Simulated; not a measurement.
Cu Kα1 powder pattern (kinematic, no thermal factors).
2θ (°) (relative intensity): 12.30 (2), 35.82 (2), 37.47 (26), 37.50 (8), 40.10 (2), 43.55 (100), 57.63 (1), 63.27 (29), 63.31 (27), 75.91 (4), 75.93 (8), 75.96 (4), 79.95 (13), 80.02 (4)

The pattern is computed from a structure relaxed with the program, DFT PBE, scalar-relativistic, plane waves, PAW. No spin polarisation. Its elements are Al, N, Sc.

Question: Give the structure.

Answer: ScAl$_{5}$N$_{6}$.
Space group P-3m1 (No. 164). a = 2.937 Å, b = 2.937 Å, c = 14.378 Å, α = 90.00°, β = 90.00°, γ = 120.00°
```json
{"atom": "Sc", "site": "1a", "symmetry": "-3m.", "x": "0.0000", "y": "0.0000", "z": "0.0000"}
{"atom": "Al", "site": "2d", "symmetry": "3m.", "x": "0.3333", "y": "0.6667", "z": "0.8263"}
{"atom": "Al", "site": "2d", "symmetry": "3m.", "x": "0.6667", "y": "0.3333", "z": "0.6630"}
{"atom": "Al", "site": "1b", "symmetry": "-3m.", "x": "0.0000", "y": "0.0000", "z": "0.5000"}
{"atom": "N", "site": "2d", "symmetry": "3m.", "x": "0.6667", "y": "0.3333", "z": "0.9056"}
{"atom": "N", "site": "2c", "symmetry": "3m.", "x": "0.0000", "y": "0.0000", "z": "0.7444"}
{"atom": "N", "site": "2d", "symmetry": "3m.", "x": "0.3333", "y": "0.6667", "z": "0.5815"}
```

A pattern alone doesn't exclude other cells with like lines; this is the one computed.

It was reached by relaxing an invented guess, and it needn't be the stable form of this composition.

Wall time of the runs with 12 atoms in the input, where recorded: PBE cell relaxation, 82 s; PBE single point, 1.9 min. They ran on one thread of Intel Xeon at 2.5 GHz (Skylake/Cascade Lake). Launch command: `dft run input.yaml --threads 1 --pin off --max-ram 2560MiB --backend cpu --events-out ev --progress --plain --runs-dir out`. Each time covers all that its run computed. The hosts were shared with other jobs. The program was a development build.
